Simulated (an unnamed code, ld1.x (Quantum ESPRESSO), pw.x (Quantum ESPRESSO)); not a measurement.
## pw.x on sc Ta: one setting changed

Potential: PAW, ld1.x (Quantum ESPRESSO) 7.5, PBEsol; core [Kr] 4d10 4f14, reference 5s2 5p6 5d3 6s2 6p0; waves: 5s (bound): rcut 1.60, rcutus 2.00 bohr; 6s (bound): rcut 1.60, rcutus 2.00 bohr; 5p (bound): rcut 1.90, rcutus 2.50 bohr; 6p (bound, empty): rcut 1.90, rcutus 2.50 bohr; 5d (bound): rcut 2.75, rcutus 3.10 bohr; 5d channel at -0.08 Ry: rcut 2.75, rcutus 3.10 bohr; local part: all-electron potential smoothed inside 2.65 bohr (lloc = -1); core correction: Bessel-smoothed model core inside 1.00 bohr; augmentation: BESSEL, radius 1.75 bohr.

The reference run (k-mesh 12³, cutoffs 40/320 Ry, Fermi–Dirac 0.01 Ry, mixing_beta 0.4, conv_thr 1e-9, no spin) gives 2.91 GPa at 19.639 Å³/atom, where all-electron LAPW gives 1.64 GPa. This run, with its own iteration cap, changes nbnd to 5, a wrong or extreme entry chosen on purpose.

```
&control
  calculation='scf', prefix='x', pseudo_dir='./', outdir='./tmp', tstress=.true., disk_io='none'
/
&system
  ibrav=0, nat=1, ntyp=1, ecutwfc=40, ecutrho=320, nbnd=5,
  occupations='smearing', smearing='fd', degauss=0.01
/
&electrons
  conv_thr=1e-09, mixing_beta=0.4, electron_maxstep=70
/
ATOMIC_SPECIES
Ta 1.0 Ta.UPF
CELL_PARAMETERS angstrom
  2.69798661 0.00000000 0.00000000
  0.00000000 2.69798661 0.00000000
  0.00000000 0.00000000 2.69798661
ATOMIC_POSITIONS crystal
Ta 0.0000 0.0000 0.0000
K_POINTS automatic
12 12 12 0 0 0
```

```bash
pw.x < Ta.scf.in > Ta.scf.out
```

Q: How does the run end?

A: It stops with "setup: too few bands". There must be at least as many bands as half the electrons, and more with smearing.

```
Error in routine setup (1):
     too few bands
```

The run took about 0.1 s on one core of a shared host (Neoverse-V1, 32 threads, 247 GiB, load 16).
